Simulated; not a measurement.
# Al2O3: a short molecular-dynamics run, part 2 of 2

What does Al2O3 do over 40 steps of 1 fs under a Langevin thermostat and barostat at 300 K and 10 GPa? The cell is a randomly packed cell of 10 atoms, taken as it stands, without a relaxation.

DFT LDA, plane waves, PAW, scalar-relativistic, no spin polarisation. Earlier steps stand in the parts before.

### Step 4. Frames and traces

The trajectory, every 2 steps (energies from step 0); msd is the mean square displacement from the start, the centre of mass held:

| time (fs) | T (K) | potential energy change (meV/atom) | conserved energy change (meV/atom) | volume (Å³/atom) | pressure (GPa) | msd O (Å²) | msd Al (Å²) |
| --- | --- | --- | --- | --- | --- | --- | --- |
| 0.0 | 270 | 0.0 | 0.00 | 8.86 | 28.6 | 0.000 | 0.000 |
| 2.0 | 522 | -40.6 | -0.08 | 8.89 | 27.2 | 0.000 | 0.000 |
| 4.0 | 1113 | -134.4 | -0.24 | 8.96 | 23.8 | 0.002 | 0.001 |
| 6.0 | 1960 | -270.2 | -0.43 | 9.06 | 19.4 | 0.006 | 0.002 |
| 8.0 | 3110 | -433.4 | -0.59 | 9.18 | 15.2 | 0.016 | 0.003 |
| 10.0 | 4228 | -615.7 | -0.71 | 9.32 | 11.6 | 0.034 | 0.006 |
| 12.0 | 5533 | -802.5 | -1.06 | 9.46 | 9.7 | 0.063 | 0.011 |
| 14.0 | 6667 | -978.3 | -1.46 | 9.60 | 9.8 | 0.106 | 0.017 |
| 16.0 | 7239 | -1118.3 | -1.70 | 9.75 | 11.8 | 0.164 | 0.026 |
| 18.0 | 7603 | -1208.4 | -1.59 | 9.90 | 16.0 | 0.235 | 0.037 |
| 20.0 | 7553 | -1259.0 | -1.17 | 10.05 | 20.8 | 0.319 | 0.050 |
| 22.0 | 7448 | -1301.6 | -0.49 | 10.24 | 24.2 | 0.412 | 0.064 |
| 24.0 | 7568 | -1378.6 | -0.47 | 10.46 | 24.6 | 0.511 | 0.079 |
| 26.0 | 7736 | -1489.4 | -1.33 | 10.73 | 21.9 | 0.613 | 0.096 |
| 28.0 | 7941 | -1588.3 | -2.13 | 11.04 | 17.7 | 0.718 | 0.113 |
| 30.0 | 7748 | -1635.0 | -2.17 | 11.39 | 13.5 | 0.826 | 0.132 |
| 32.0 | 7179 | -1628.7 | -1.64 | 11.77 | 10.1 | 0.935 | 0.151 |
| 34.0 | 6571 | -1604.7 | -0.85 | 12.16 | 7.3 | 1.042 | 0.170 |
| 36.0 | 6313 | -1606.3 | -0.40 | 12.54 | 4.3 | 1.143 | 0.186 |
| 38.0 | 6382 | -1649.4 | -0.45 | 12.89 | 0.9 | 1.240 | 0.203 |
| 40.0 | 6758 | -1726.5 | -0.76 | 13.20 | -2.3 | 1.332 | 0.219 |

time (fs), T (K) and a bar:
```
      0.0        270 
      2.0        522 #
      3.0        762 ##
      5.0       1513 #####
      7.0       2402 ########
      9.0       3731 ##############
     10.0       4228 ###############
     12.0       5533 #####################
     14.0       6667 #########################
     16.0       7239 ###########################
     17.0       7457 ############################
     19.0       7584 #############################
     21.0       7513 ############################
     23.0       7469 ############################
     24.0       7568 #############################
     26.0       7736 #############################
     28.0       7941 ##############################
     30.0       7748 #############################
     31.0       7413 ############################
     33.0       6906 ##########################
     35.0       6479 ########################
     37.0       6380 ########################
     38.0       6382 ########################
     40.0       6758 #########################
```

### Step 5. Frames from the trajectory

Positions (Å) and forces (eV/Å):

```xyz
10
Lattice="4.207 0.143 -0.044 -0.241 4.996 0.097 -0.978 -0.997 4.270" Properties=species:S:1:pos:R:3:forces:R:3 pbc="T T T" time_fs=5.0 T=1513 dE=-1.9790
Al    1.075    1.076    1.938   -0.123    0.852   -2.022
Al    0.638    3.735    2.830   -0.052   -2.131   -1.890
Al    3.000   -0.190    3.596   -0.173    1.151    1.959
Al    2.603    2.292    3.560    2.284   -0.246    2.694
O     2.304    3.321    1.680   -3.139    1.741    4.704
O     0.196    1.196    3.834   -4.013   -0.475   -4.114
O    -0.230    2.579    1.345    5.939   -1.736    2.730
O     2.965   -0.069    1.079    3.004    0.367    2.128
O     0.961    4.555    0.568   -4.428    2.406   -4.317
O     2.538    1.751    0.576    0.701   -1.928   -1.872
10
Lattice="4.255 0.144 -0.044 -0.244 5.053 0.098 -0.989 -1.008 4.319" Properties=species:S:1:pos:R:3:forces:R:3 pbc="T T T" time_fs=10.0 T=4228 dE=-6.1570
Al    1.080    1.095    1.935   -0.189    1.468   -2.094
Al    0.638    3.778    2.833    0.450   -2.218   -2.214
Al    3.067   -0.175    3.657   -0.671    1.180    2.073
Al    2.680    2.291    3.656    2.053   -0.258    2.886
O     2.246    3.417    1.787   -1.920    0.480    4.931
O     0.119    1.215    3.778   -3.751   -0.418   -3.595
O    -0.119    2.585    1.447    3.917   -1.492    2.682
O     3.083   -0.058    1.153    1.256    0.559    1.491
O     0.871    4.656    0.485   -2.647    1.899   -4.806
O     2.551    1.727    0.530    1.502   -1.200   -1.354
10
Lattice="4.308 0.146 -0.045 -0.247 5.116 0.099 -1.001 -1.021 4.374" Properties=species:S:1:pos:R:3:forces:R:3 pbc="T T T" time_fs=15.0 T=6986 dE=-10.5426
Al    1.086    1.133    1.922    0.038    1.329   -1.400
Al    0.643    3.807    2.825   -0.634   -1.674   -1.453
Al    3.140   -0.149    3.741   -1.826    1.573    1.057
Al    2.775    2.282    3.782    0.880    0.620    2.807
O     2.162    3.519    1.962    0.958   -0.753    4.457
O    -0.011    1.238    3.680   -2.572   -1.300   -1.806
O     0.039    2.569    1.591    1.025   -0.001    1.036
O     3.214   -0.038    1.253    0.241    0.930    1.200
O     0.755    4.783    0.331   -0.451    0.123   -4.233
O     2.600    1.686    0.467    2.341   -0.848   -1.666
10
Lattice="4.364 0.148 -0.045 -0.250 5.182 0.100 -1.014 -1.034 4.430" Properties=species:S:1:pos:R:3:forces:R:3 pbc="T T T" time_fs=20.0 T=7553 dE=-12.5898
Al    1.091    1.186    1.902    1.267   -1.217   -0.430
Al    0.640    3.829    2.813   -4.267   -0.043    0.853
Al    3.201   -0.110    3.827   -4.994    3.058   -1.484
Al    2.885    2.277    3.931   -1.958    3.114    3.105
O     2.104    3.604    2.199    5.469   -1.307    3.760
O    -0.170    1.249    3.570   -0.014   -3.067   -0.237
O     0.202    2.555    1.753   -2.623    1.819   -2.421
O     3.340   -0.013    1.364    1.335    0.786    1.428
O     0.645    4.903    0.125    3.234   -3.798   -1.866
O     2.682    1.630    0.384    2.550    0.653   -2.707
10
Lattice="4.440 0.151 -0.046 -0.254 5.273 0.102 -1.032 -1.052 4.508" Properties=species:S:1:pos:R:3:forces:R:3 pbc="T T T" time_fs=25.0 T=7579 dE=-14.3246
Al    1.112    1.233    1.887    2.231   -4.332   -0.055
Al    0.606    3.867    2.830   -5.138    1.975    1.704
Al    3.238   -0.047    3.923   -5.527    1.386   -2.392
Al    2.987    2.308    4.117   -2.255    4.355    2.772
O     2.134    3.686    2.492    6.052   -0.679    3.810
O    -0.324    1.224    3.484    0.828   -2.144    1.084
O     0.323    2.574    1.887   -4.342    2.757   -4.900
O     3.491    0.020    1.493    2.692   -0.288    0.782
O     0.592    4.983   -0.108    4.415   -5.362   -0.336
O     2.813    1.594    0.267    1.045    2.332   -2.469
10
Lattice="4.550 0.154 -0.047 -0.260 5.403 0.104 -1.058 -1.078 4.619" Properties=species:S:1:pos:R:3:forces:R:3 pbc="T T T" time_fs=30.0 T=7748 dE=-16.3499
Al    1.150    1.250    1.888    0.528   -3.001    0.213
Al    0.537    3.950    2.878    0.107    2.550    0.420
Al    3.256    0.021    4.025    0.625   -5.438   -3.178
Al    3.091    2.393    4.347   -0.267    3.110    0.412
O     2.261    3.795    2.842   -0.385   -0.131    2.925
O    -0.463    1.185    3.445    0.228    1.419    3.074
O     0.375    2.647    1.964   -2.199    0.485   -5.453
O     3.700    0.052    1.637    3.418   -1.452   -1.078
O     0.614    5.026   -0.344    0.915   -1.426    2.425
O     2.964    1.603    0.122   -2.971    3.885    0.240
10
Lattice="4.674 0.159 -0.048 -0.268 5.551 0.107 -1.086 -1.108 4.745" Properties=species:S:1:pos:R:3:forces:R:3 pbc="T T T" time_fs=35.0 T=6479 dE=-16.0032
Al    1.197    1.247    1.897   -1.339   -0.710    0.577
Al    0.470    4.067    2.943    4.106    1.598   -3.449
Al    3.288    0.038    4.108    4.075   -7.639   -3.991
Al    3.207    2.513    4.584    0.450    1.467   -1.347
O     2.391    3.919    3.225   -4.317    0.012    0.864
O    -0.588    1.174    3.464    0.188    3.044    3.656
O     0.385    2.737    1.957   -0.006   -0.333   -4.277
O     3.967    0.067    1.768    3.996   -1.891   -2.072
O     0.653    5.063   -0.534   -1.290   -0.144    7.508
O     3.070    1.678   -0.014   -5.862    4.596    2.532
10
Lattice="4.779 0.162 -0.049 -0.274 5.675 0.110 -1.111 -1.132 4.851" Properties=species:S:1:pos:R:3:forces:R:3 pbc="T T T" time_fs=40.0 T=6758 dE=-17.2653
Al    1.229    1.234    1.910   -2.441    0.380    0.731
Al    0.435    4.183    2.970    3.355    0.678   -3.913
Al    3.332   -0.011    4.131    1.038   -4.068   -1.765
Al    3.313    2.632    4.784    0.620   -0.121   -1.811
O     2.451    4.032    3.589   -5.031   -0.302   -0.456
O    -0.696    1.203    3.517   -0.551    2.933    3.830
O     0.399    2.814    1.878    0.728    0.206   -2.540
O     4.281    0.045    1.853    4.761   -2.200   -2.113
O     0.675    5.071   -0.599   -0.045   -0.066    6.537
O     3.072    1.803   -0.123   -2.435    2.559    1.501
```

### Step 6. Summary of results

The summary covers parts 1 to 2. Changes of volume or cell count from the first structure of part 1.

| quantity | value |
| --- | --- |
| length | 40 steps of 1 fs |
| temperature, first and last step | 270 and 6758 K |
| temperature, second half | mean 7200 K, from 6313 to 7941 K |
| potential energy, second half | -1535 meV/atom from the start |
| largest change of the conserved energy | 2.27 meV/atom |
| volume, first and last step | 8.86 and 13.20 Å³/atom |
| mean square displacement, second half | O 0.826, Al 0.133 Å² |

Against a set 300 K the second half averages 7200 K, going from 7553 to 6758 K over that half. The conserved energy strays from its start by at most 2.27 meV/atom, 0.3 % of the mean kinetic energy, so a step of 1 fs is short enough over this time. Over the second half O atoms stand 0.9 Å (root mean square) from where they began, and the farthest move is 1.6 Å. The volume changes by +48.9 % from first to last step, and is still moving at the end, so it is no equilibrium value. 40 fs on 10 atoms is far too short and small for converged averages.

Timing: the run behind this (10 atoms in its input) needed 5 min of wall time on 2 threads of Arm Neoverse N1, with a peak memory of 0.43 GiB. Launch command: `dft run input.yaml --threads 2 --pin off --max-ram 2560MiB --backend cpu --events-out ev --progress --plain --runs-dir out`. The host was shared, and the program was a development build.
